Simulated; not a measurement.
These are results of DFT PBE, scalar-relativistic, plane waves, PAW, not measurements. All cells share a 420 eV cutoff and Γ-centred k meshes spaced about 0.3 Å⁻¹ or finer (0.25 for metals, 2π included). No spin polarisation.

Temperature and zero-point effects are left out.

Compare these two cells of Si2BiTe5, each relaxed at this level.

A.

```
CELL_PARAMETERS angstrom
4.02631 0.00000 0.00000
-2.01316 3.48689 0.00000
0.00000 0.00000 17.29772
ATOMIC_POSITIONS crystal
Si 0.33333 0.66667 0.40003
Si 0.66667 0.33333 0.59997
Bi 0.00000 0.00000 0.00000
Te 0.00000 0.00000 0.50000
Te 0.33333 0.66667 0.68496
Te 0.66667 0.33333 0.31504
Te 0.66667 0.33333 0.88181
Te 0.33333 0.66667 0.11819
```

B.

```
CELL_PARAMETERS angstrom
3.99806 0.00000 0.00000
-1.99903 3.46242 0.00000
0.00000 0.00000 17.19952
ATOMIC_POSITIONS crystal
Si 0.00000 0.00000 0.71544
Si 0.33333 0.66667 0.09646
Bi 0.00000 0.00000 0.33627
Te 0.66667 0.33333 0.62374
Te 0.33333 0.66667 0.80534
Te 0.00000 0.00000 0.01028
Te 0.66667 0.33333 0.19587
Te 0.33333 0.66667 0.44961
```

Question: Which would you expect to be lower, and how large is the difference?

Answer: B is lower, by 18 meV/atom. A has space group P-3m1 (No. 164), 30.4 Å³/atom and no gap on its mesh; B has space group P3m1 (No. 156), 29.8 Å³/atom and no gap. Counting Te atoms around Bi and Si (those within 1.25 times the shortest such distance or 1.15 times the sum of covalent radii; a plus sign parts nearer from farther groups), A has Si 6, Bi 6 and B has Si 6, Bi 3+3. In A, Si has 6 Te at 2.75–2.90 Å; Bi is surrounded by 6 Te at 3.10 Å; Te on a site of symmetry -3m is surrounded by 6 Si at 2.90 Å; 2 more sites not described. In B, around Si on its first site lie 6 Te at 2.78–2.80 Å; around Bi lie 3 Te at 3.02 Å and 3 Te at 3.34 Å; Te on its first site has 3 Si at 2.80 Å; 5 more sites not described. Both come from trial cells of a structure search.

The k mesh leaves some 4 meV/atom of noise in the energy of each metallic cell. No dispersion correction is applied, so the spacing and binding between layers, chains or molecules are poorly described (P-3m1, P3m1), and this can change margins and order among such cells. Spin–orbit coupling, which can matter for Bi and Te, is left out. In P-3m1, P3m1 an odd number of electrons in the primitive cell allows no gap without spin; a larger cell or a magnetic state could open one. With atoms moved at random, B came back. A had no clear such test and can be a saddle point.

Wall time of the runs, where recorded: PBE cell relaxation (2 runs, 8 atoms), 6.7 to 10 min each on one thread; PBE phonon run, 26 min on 3 threads. They ran on Intel Xeon at 2.5 GHz (Skylake/Cascade Lake). Launch command of the longest: `dft run input.yaml --threads 3 --pin off --max-ram 7680MiB --backend cpu --events-out ev --progress --plain --runs-dir out`. This isn't a like-for-like benchmark. The hosts were shared, and the program was a development build.
